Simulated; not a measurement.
# Coordination and Ti-49 quadrupole coupling in Ti5Si3 under strain

Cell: a COD entry, relaxed with PBE at fixed cell and then changed (z compressed by 3 %, ions relaxed).

```cif
data_structure
_symmetry_space_group_name_H-M 'P 1'
_symmetry_Int_Tables_number 1
_cell_length_a 7.4650
_cell_length_b 7.4650
_cell_length_c 5.0071
_cell_angle_alpha 90.000
_cell_angle_beta 90.000
_cell_angle_gamma 120.000
_cell_volume 241.65
loop_
_atom_site_label
_atom_site_type_symbol
_atom_site_fract_x
_atom_site_fract_y
_atom_site_fract_z
_atom_site_occupancy
Ti1 Ti 0.33333 0.66667 0.00000 1
Ti2 Ti 0.66667 0.33333 0.50000 1
Ti3 Ti 0.66667 0.33333 0.00000 1
Ti4 Ti 0.33333 0.66667 0.50000 1
Ti5 Ti 0.24825 0.00000 0.25000 1
Ti6 Ti 0.24825 0.24825 0.75000 1
Ti7 Ti 0.00000 0.24825 0.25000 1
Ti8 Ti 0.75175 0.00000 0.75000 1
Ti9 Ti 0.75175 0.75175 0.25000 1
Ti10 Ti 0.00000 0.75175 0.75000 1
Si11 Si 0.60754 0.00000 0.25000 1
Si12 Si 0.60754 0.60754 0.75000 1
Si13 Si 0.00000 0.60754 0.25000 1
Si14 Si 0.39246 0.00000 0.75000 1
Si15 Si 0.39246 0.39246 0.25000 1
Si16 Si 0.00000 0.39246 0.75000 1
```

Atoms are numbered from 1 in the order listed; like atoms form one site, named after its first atom.

Level of theory: DFT, PBE, plane waves and PAW, scalar-relativistic, 420 eV cutoff, Γ-centred 6×6×7 k-points, Fermi–Dirac smearing 0.05 eV.

Q(Ti-49) = 247.0 mb.

Task: Rank these Ti sites by |C_Q|, smallest first.
A. Ti5: 5 Si at 2.57–2.73 Å, 10 Ti at 3.11–3.21 Å
B. Ti1: 2 Ti at 2.50 Å, 6 Si at 2.62 Å

Result: B (2.50 MHz, η = 0.00), A (18.1 MHz, η = 0.73).

An axis of threefold or higher order runs through Ti1, so V_zz lies along it and η is zero.

With no gap above 0.1 eV, as in a metal, the gradients converge slowly in k; expect changes of a tenth or more on a denser mesh.

Run time: the run behind this (16 atoms in its input) needed 13 s of wall time on 4 threads of AMD EPYC 9R45 (Zen 5), with a peak memory of 1.2 GiB. Command: `dft run input.yaml --threads 4 --pin off --max-ram 8192MiB --backend cpu --events-out ev --progress --plain --runs-dir out`. The host was shared with other jobs. The program was a development build.
